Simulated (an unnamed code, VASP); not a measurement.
## BaZrO3: VASP beside the unnamed code

```xyz
5
Lattice="4.1807 0.0000 0.0000 0.0000 4.1807 0.0000 0.0000 0.0000 4.1807" Properties=species:S:1:pos:R:3 pbc="T T T"
Ba    0.0000    0.0000    0.0000
Zr    2.0903    2.0903    2.0903
O     2.0903    2.0903    0.0000
O     2.0903    0.0000    2.0903
O     0.0000    2.0903    2.0903
```

The cell was built by a generator and isn't the measured one.

Alike in both runs: functional PBEsol; k mesh 6 × 6 × 6; occupations gaussian, width 0.02 eV; no spin polarisation.

The unnamed code relaxed the structure, and its values are those at the end. VASP's run is a single point on that final structure, the one shown.

|  | VASP | unnamed code |
| --- | --- | --- |
| version | VASP 6.6.1 | unnamed code |
| potentials or method | VASP PAW PBE potentials, release 64 (Ba_sv, Zr_sv, O) | scalar-relativistic, plane waves, PAW |
| plane-wave cutoff (eV) | 520 | 420 |
| valence electrons in the cell | 40 | 40 |

VASP gave:

* gap on the k mesh at the Fermi level (eV): 3.12
* least direct gap on the mesh (eV): 3.33
* pressure (GPa): 1.2

Task: What did the unnamed code give for the same quantities?

Result: gap on the k mesh at the Fermi level (eV): 3.17; least direct gap on the mesh (eV): 3.36; pressure (GPa): 0.0.

The functional is the same, so the differences come from potentials, cutoffs and numerics. The unnamed code warned: «stress_scf_threshold_loose».

Caveats: the PAW data sets were made with another functional, which shifts forces and pressure a little (VASP); spin-orbit coupling is left out, which moves the levels of the heavy elements. A k mesh can miss the band edges. A hybrid or GW would open this gap; PBEsol tends to underestimate it.

Run times:

|  | VASP | unnamed code |
| --- | --- | --- |
| wall time | not given | 0.96 s |
| run on | 1 core | 4 threads |
| processor | Intel Xeon Platinum 8488C (Sapphire Rapids) | Intel Xeon 6975P-C (Granite Rapids) |
| launch command | `mpirun -np 1 vasp_std > vasp.out` | `dft run input.yaml --threads 4 --pin off --max-ram 8192MiB --backend cpu --events-out ev --progress --plain --runs-dir out` |

Each time is that of a single run on a host shared with other jobs, which can slow it. The unnamed code's time covers its whole relaxation. The unnamed code was a development build.
